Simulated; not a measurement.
The calculation used an electronic-structure code, DFT PBE, scalar-relativistic, plane waves, PAW. All cells share a 420 eV cutoff and Γ-centred k meshes spaced at most about 0.3 Å⁻¹ (2π included). No spin polarisation.

Temperature and zero-point effects are left out.

Compare these two cells of Te3Pb4Se, each relaxed at this level.

A.

```xyz
8
Lattice="6.4918 0.0000 0.0000 0.0000 6.4918 0.0000 0.0000 0.0000 6.4918" Properties=species:S:1:pos:R:3 pbc="T T T"
Te    3.2459    0.0000    0.0000
Te    0.0000    0.0000    3.2459
Te    0.0000    3.2459    0.0000
Pb    0.0000    3.2459    3.2459
Pb    3.2459    3.2459    0.0000
Pb    0.0000    0.0000    0.0000
Pb    3.2459    0.0000    3.2459
Se    3.2459    3.2459    3.2459
```

B.

```xyz
8
Lattice="4.5935 0.0000 0.0000 0.0000 4.5935 0.0000 0.0000 0.0000 12.9610" Properties=species:S:1:pos:R:3 pbc="T T T"
Te    0.0000    0.0000    0.0000
Te    2.2967    2.2967    3.2522
Te    2.2967    2.2967    9.7088
Pb    0.0000    0.0000    9.6117
Pb    2.2967    2.2967    0.0000
Pb    0.0000    0.0000    3.3494
Pb    2.2967    2.2967    6.4805
Se    0.0000    0.0000    6.4805
```

Problem. Which placement of the atoms is lower in energy, and by how much?

Solution. B is lower, by 5 meV/atom. The two share one framework of sites and differ in which element sits where. A has Te and Se ordered on rock salt sites, space group Pm-3m (No. 221), 34.2 Å³/atom and a gap of 0.20 eV on its mesh; B has Te and Se ordered on rock salt sites, space group P4/mmm (No. 123), 34.2 Å³/atom and a gap of 0.44 eV. Counting Se or Te atoms around Pb (for each partner element, those within 1.25 times its shortest distance or 1.15 times the sum of covalent radii, where it is the nearest in units of that sum or under 1.3), A and B both have Pb 6. In A, around Te lie 6 Pb at 3.25 Å; Pb on a site of symmetry 4/mmm is surrounded by 2 Se at 3.25 Å and 4 Te at 3.25 Å; Se is surrounded by 6 Pb at 3.25 Å; 1 more site not described. In B, Te on a site of symmetry 4/mmm has 6 Pb at 3.25–3.35 Å; Pb on a site of symmetry 4mm is surrounded by 1 Se at 3.13 Å and 5 Te at 3.25–3.35 Å; Se is surrounded by 6 Pb at 3.13–3.25 Å; 3 more sites not described. Both come from invented guesses. The lowest form computed isn't among them: it has Te and Se ordered on rock salt sites, space group Fmm2 (No. 42), 34.6 Å³/atom and lies 4 meV/atom below the best shown.

These runs have no spin–orbit coupling, which can matter for Pb and Te. Kohn–Sham gaps at this level usually fall short of measured ones. The missing spin–orbit coupling can work the other way here. Cells relaxed within their symmetry can be saddle points.
